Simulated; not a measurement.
These are results of DFT PBE, scalar-relativistic, plane waves, PAW, not measurements. All cells share a 420 eV cutoff and Γ-centred k meshes spaced at most about 0.3 Å⁻¹ (about 0.25 or finer for metals, 2π included). Spin is collinear in cells that carry moments; the others ran without spin or lost their moments.

Temperature and zero-point effects are left out.

Question: Order these relaxed structures of Na3Ti2O by energy, lowest first, with the energy over the lowest of them.
A.
(parallel moments up to 0.5 μB)
```
Na Ti O
1.0
     2.75881    0.00000    0.00000
     0.00000    2.75881    0.00000
     0.00000    0.00000   14.89186
Na Ti O
3 2 1
Direct
  0.50000 0.50000 0.08674
  0.50000 0.50000 0.50000
  0.50000 0.50000 0.91326
  0.00000 0.00000 0.30223
  0.00000 0.00000 0.69777
  0.00000 0.00000 0.00000
```

B.
(no moments)
```
Na Ti O
1.0
     6.68488    0.00000    0.00000
    -3.34244    5.78927    0.00000
     0.00000    0.00000    5.72656
Na Ti O
3 2 1
Direct
  0.50000 0.00000 0.00000
  0.00000 0.50000 0.00000
  0.50000 0.50000 0.00000
  0.00000 0.00000 0.18110
  0.00000 0.00000 0.81890
  0.00000 0.00000 0.50000
```

C.
(parallel moments up to 1.9 μB)
```
Na Ti O
1.0
     5.01579    0.00000    0.00000
    -2.50789    4.34380    0.00000
     0.00000    0.00000    6.03077
Na Ti O
3 2 1
Direct
  0.50000 0.00000 0.50000
  0.00000 0.50000 0.50000
  0.50000 0.50000 0.50000
  0.33333 0.66667 0.00000
  0.66667 0.33333 0.00000
  0.00000 0.00000 0.00000
```

Answer: B (0 meV/atom), A (56 meV/atom), C (750 meV/atom). Forms: B P6/mmm; A P4/mmm; C P6/mmm. Counting Na or Ti atoms around O (for each partner element, those within 1.25 times its shortest distance or 1.15 times the sum of covalent radii, where it is the nearest in units of that sum or under 1.3; the shortest distance is added where it is long for a bond): B has O 2; A has O 8; C has O 6 from 2.9 Å. All come from invented guesses. Even the lowest of the cells shown lies +0.05 eV/atom against the elements.

The magnetic state reached may not be the lowest. Cells relaxed within their symmetry can be saddle points. Some candidate types were left out of the draw beforehand, so a known form may be missing.
